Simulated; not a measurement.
The elements of this relaxed trial crystal are hidden behind letters.

```
lattice vectors (Å)
   3.7476    0.0000    0.0000
  -1.8738    3.2456    0.0000
   0.0000    0.0000    2.7935
fractional positions
X 0.0000 0.0000 0.0000
Z 0.6667 0.3333 0.5000
```

Level of theory: DFT PBE, scalar-relativistic, plane waves, PAW. Plane waves to 420 eV, an 18×18×20 mesh through Γ for the 2-atom cell and 0.10 eV Gaussian smearing; no spin polarisation.

| Item | Value |
| --- | --- |
| Space group | P-6m2 (No. 187) |
| Conventional cell | a = 3.748 Å, c = 2.793 Å |
| Volume per atom | 16.99 Å³ |
| Density | 10.85 g/cm³ |
| Energy over the elements | −0.90 eV/atom |
| Gap on the 18×18×20 mesh of the 2-atom cell | 0 eV (a metal) |

Energies are uncorrected and count from the elements' standard states at the same level.

**Question.** X is a p-block element of period 3 and Z is a d-block element of period 6. Which elements are they?

**Answer.** X = Al, Z = Pt, so the formula is AlPt, here in the tungsten carbide type. Density times volume gives a mean mass of 10.85 × 16.99/1.6605 = 111.0 u per atom, and this set has 111.0 u. Al has 6 Pt at 2.58 Å and 2 Al at 2.79 Å; around Pt lie 6 Al at 2.58 Å and 2 Pt at 2.79 Å. Other sets within the hints have nearly the same mass, so mass alone doesn't settle it; this one was computed.

These runs have no spin–orbit coupling, which can matter for Pt. Symmetry constrained the relaxation, so the result can be a saddle point. Another cell of AlPt relaxed alike, in Pm-3m, lies 23 meV/atom lower, so this cell isn't the stable form at this level.

Wall times with 2 atoms in the input, where recorded: PBE single point, 2.2 s; PBE cell relaxation (3 runs), 40 s to 3 min each. They ran on one thread of Intel Xeon at 2.5 GHz (Skylake/Cascade Lake). Launch command: `dft run input.yaml --threads 1 --pin off --max-ram 2560MiB --backend cpu --events-out ev --progress --plain --runs-dir out`. Each time covers all that its run computed. The hosts were shared, so the times are rough. The program was a development build.
